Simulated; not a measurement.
CsI in the zincblende structure, relaxed with r2SCAN, was run in a PAW code under altered settings. All numbers are computed, without spin polarisation but where a row says otherwise.

```yaml
crystal:
  lattice:
    - [0.00000, 4.37102, 4.37102]
    - [4.37102, 0.00000, 4.37102]
    - [4.37102, 4.37102, 0.00000]
  atoms:
    - { symbol: Cs, position: [0.00000, 0.00000, 0.00000] }
    - { symbol: I, position: [0.25000, 0.25000, 0.25000] }
```

The base run's other keys:
```yaml
kpoints:
  mp_grid: { grid: [2, 2, 2] }
hamiltonian:
  xc: hse06
scf:
  occupations: { method: fixed }
  n_extra_bands: 4
```

It takes 12 iterations with 3287 plane waves at 420 eV and 3 k points, and leaves a mean stress of -0.01 GPa. The gap over this mesh is 4.634 eV. It ran on 4 threads of Arm Neoverse N1, with other jobs on the host.

Outcomes, with energy and stress as changes against the base:
```
                                  setting    outcome  ΔF (meV/atom)  Δ mean stress (GPa)  gap on the mesh (eV)  iterations  wall time
 PBE hybrid, exx coeff 0.3, omega 0.3 1/Å  converged              –                  0.0                 4.565          12       10 s
 PBE hybrid, exx coeff 1.0, omega 0.1 1/Å  converged              –                 -0.2                 8.981          17       16 s
   PBE hybrid, exx coeff 0.35, unscreened  converged              –                  0.0                 6.027          12       10 s
 PBE hybrid, exx coeff 0.5, omega 0.3 1/Å  converged              –                 -0.1                 5.154          14       11 s
PBE hybrid, exx coeff -0.2, omega 0.1 1/Å    refused              –                    –                     –           –     0.04 s
           scf.occupations: gaussian 0.05  converged            0.0                  0.0                 4.634          12       10 s
```
A dash marks a value that wasn't obtained or can't be compared. Stress is positive in compression. The base took 10 s. The base's mesh is coarse for a hybrid, so its own values aren't converged.

- PBE hybrid, exx coeff 0.3, omega 0.3 1/Å. That is 30 % exact exchange, screened with ω = 0.3 1/Å, against HSE06's 25 % screened at 0.208 1/Å. The mean stress moves by 0.0 GPa and the gap on the mesh by -0.069 eV (to 4.565). Totals of different functionals aren't comparable.
- PBE hybrid, exx coeff 1.0, omega 0.1 1/Å. That is 100 % exact exchange, screened with ω = 0.1 1/Å, against HSE06's 25 % screened at 0.208 1/Å. The mean stress moves by -0.2 GPa and the gap on the mesh by +4.347 eV (to 8.981). Totals of different functionals aren't comparable. The program warns that on this mesh the truncation of the exchange isn't bounded, so part of the change can be an error of the mesh.
- PBE hybrid, exx coeff 0.35, unscreened. That is 35 % exact exchange, at all ranges, against HSE06's 25 % screened at 0.208 1/Å. The mean stress moves by 0.0 GPa and the gap on the mesh by +1.393 eV (to 6.027). Totals of different functionals aren't comparable.
- PBE hybrid, exx coeff 0.5, omega 0.3 1/Å. That is 50 % exact exchange, screened with ω = 0.3 1/Å, against HSE06's 25 % screened at 0.208 1/Å. The mean stress moves by -0.1 GPa and the gap on the mesh by +0.520 eV (to 5.154). Totals of different functionals aren't comparable.
- PBE hybrid, exx coeff -0.2, omega 0.1 1/Å. It is rejected at once. Error: invalid value for `hamiltonian.xc.exx.coeff`: must be finite and in (0, 1]; got -0.2

Within 1 meV an atom, 0.1 GPa and 0.005 eV of the base stay: scf.occupations: gaussian 0.05.

No spin-orbit coupling is included; it can move band edges with weight on the heavy atoms by tenths of an eV.

The stress of a hybrid is loosely converged in these runs.

The meshes of the hybrids are coarse, so their gaps aren't converged to the digits shown.
